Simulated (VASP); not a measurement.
# CdS: transport in the constant relaxation-time approximation

CdS, F-43m (no. 216), 2 atoms in the cell. LDA, Boltzmann transport, constant relaxation time; PAW potentials Cd, S (LDA set).

Dense mesh (KPOINTS_ELPH): 34 × 34 × 34.

## Input

INCAR:
```
SYSTEM = CdS
PREC = Accurate
ENCUT = 440
EDIFF = 1E-8
LREAL = .FALSE.
LASPH = .TRUE.
LWAVE = .FALSE.
LCHARG = .FALSE.
ALGO = Normal
NELM = 100
ISMEAR = 0
SIGMA = 0.01
EFERMI = MIDGAP
GGA = CA
ELPH_MODE = TRANSPORT
ELPH_SCATTERING_APPROX = CRTA
TRANSPORT_RELAXATION_TIME = 1E-14
ELPH_ISMEAR = -24
ELPH_SELFEN_TEMPS = 100 200 300 400 500
ELPH_SELFEN_CARRIER_DEN = -1e19 -1e18 -1e16 1e16 1e18 1e19
TRANSPORT_NEDOS = 5001
ELPH_FERMI_NEDOS = 5001
KPAR = 4
ELPH_NBANDS = 25
```

KPOINTS:
```
Automatic mesh
0
Gamma
  11 11 11
  0 0 0
```

KPOINTS_ELPH:
```
Automatic mesh
0
Gamma
  34 34 34
  0 0 0
```

POSCAR:
```
CdS
1.0
    0.0000000000      2.9165000000      2.9165000000
    2.9165000000      0.0000000000      2.9165000000
    2.9165000000      2.9165000000      0.0000000000
Cd S
1 1
Direct
    0.0000000000      0.0000000000      0.0000000000
    0.7500000000      0.7500000000      0.7500000000
```

Commands:
```
cat potpaw_LDA.64/Cd/POTCAR potpaw_LDA.64/S/POTCAR > POTCAR
mpirun -np 4 vasp_std > vasp.out
```

## Result

- Electron mobility at 300 K (cm^2/(V s)): 219
- Hole mobility at 300 K (cm^2/(V s)): 23
- Electrons less holes for that mobility (10^18 cm^-3): 0.01
- Holes less electrons for that mobility (10^18 cm^-3): 0.01
- Seebeck coefficient under electron doping at 300 K (uV/K): -583
- Seebeck coefficient under hole doping at 300 K (uV/K): 986

Transport by carrier density, chemical potential or approximation:

| approximation | T (K) | electrons less holes (cm^-3) | conductivity (S/m) | mobility (cm^2/(V s)) | Seebeck (uV/K) |
|---|---|---|---|---|---|
| CRTA | 300 | -1.00e+19 | 3.63e+03 | 22.7 | 392.7 |
| CRTA | 300 | -1.00e+18 | 364 | 22.7 | 590.1 |
| CRTA | 300 | -1.00e+16 | 3.65 | 22.8 | 986.0 |
| CRTA | 300 | 1.00e+16 | 35.2 | 219 | -583.4 |
| CRTA | 300 | 1.00e+18 | 3.33e+03 | 208 | -202.9 |
| CRTA | 300 | 1.00e+19 | 2.26e+04 | 141 | -66.8 |

Limits: Conductivity, mobility and heat conductivity scale with the typed relaxation time, here the same at all temperatures, so the change of scattering with temperature is missing; runs without spin-orbit coupling miss its shifts and splittings of the bands, which are large with heavy elements; mobilities and Seebeck coefficients hold at a net 1e+16 electrons or 1e+16 holes per cm3, the lowest densities typed.

VASP 6.6.1 took 121 s on 4 cores (Intel Xeon Platinum 8488C (Sapphire Rapids)), a shared host.
